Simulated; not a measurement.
Level of theory: DFT PBE, scalar-relativistic, plane waves, PAW. All cells share a 420 eV cutoff and Γ-centred k meshes spaced at most about 0.3 Å⁻¹ (about 0.25 or finer for metals, 2π included). No spin polarisation.

Temperature and zero-point effects are left out.

Two forms of SnBi3O were relaxed alike.

A.

```cif
data_structure
_symmetry_space_group_name_H-M 'P6/mmm'
_symmetry_Int_Tables_number 191
_cell_length_a 6.7368
_cell_length_b 6.7368
_cell_length_c 3.9059
_cell_angle_alpha 90.000
_cell_angle_beta 90.000
_cell_angle_gamma 120.000
_cell_volume 153.52
loop_
_atom_site_label
_atom_site_type_symbol
_atom_site_symmetry_multiplicity
_atom_site_Wyckoff_symbol
_atom_site_fract_x
_atom_site_fract_y
_atom_site_fract_z
_atom_site_occupancy
Sn1 Sn 1 b 0.00000 0.00000 0.50000 1
Bi1 Bi 3 g 0.50000 0.00000 0.50000 1
O1 O 1 a 0.00000 0.00000 0.00000 1
```

B.

```cif
data_structure
_symmetry_space_group_name_H-M 'P4mm'
_symmetry_Int_Tables_number 99
_cell_length_a 5.0382
_cell_length_b 5.0382
_cell_length_c 8.3234
_cell_angle_alpha 90.000
_cell_angle_beta 90.000
_cell_angle_gamma 90.000
_cell_volume 211.28
loop_
_atom_site_label
_atom_site_type_symbol
_atom_site_symmetry_multiplicity
_atom_site_Wyckoff_symbol
_atom_site_fract_x
_atom_site_fract_y
_atom_site_fract_z
_atom_site_occupancy
Sn1 Sn 1 b 0.50000 0.50000 0.11303 1
Bi1 Bi 2 c 0.50000 0.00000 0.86473 1
Bi2 Bi 1 b 0.50000 0.50000 0.61123 1
O1 O 1 b 0.50000 0.50000 0.35105 1
```

Problem. Which would you expect to be lower, and how large is the difference?

Solution. B is lower, by 66 meV/atom. A has space group P6/mmm (No. 191), 30.7 Å³/atom and no gap on its mesh; B has space group P4mm (No. 99), 42.3 Å³/atom and no gap. The lower one is the more open, so pressure narrows the difference. In A, Sn has 2 O at 1.95 Å and 6 Bi at 3.37 Å; around Bi lie 4 Bi at 3.37 Å, 2 Sn at 3.37 Å, 4 O at 3.89 Å and 2 Bi at 3.91 Å; O has 2 Sn at 1.95 Å, 12 Bi at 3.89 Å and 2 O at 3.91 Å. In B, Sn has 1 O at 1.98 Å and 4 Bi at 3.26 Å; Bi on a site of symmetry 2mm is surrounded by 2 Sn at 3.26 Å, 2 Bi at 3.29 Å and 4 Bi at 3.56 Å; O has 1 Sn at 1.98 Å and 1 Bi at 2.17 Å; 1 more site not described. Both come from invented guesses. The lowest form computed isn't among them: it has the antiperovskite type, space group Pm-3m (No. 221), 25.8 Å³/atom and lies 22 meV/atom below the best shown.

These runs have no spin–orbit coupling, which can matter for Bi. Cells relaxed within their symmetry can be saddle points. Some structure types and database cells were kept out of the candidates from the start, so a known form may be missing.
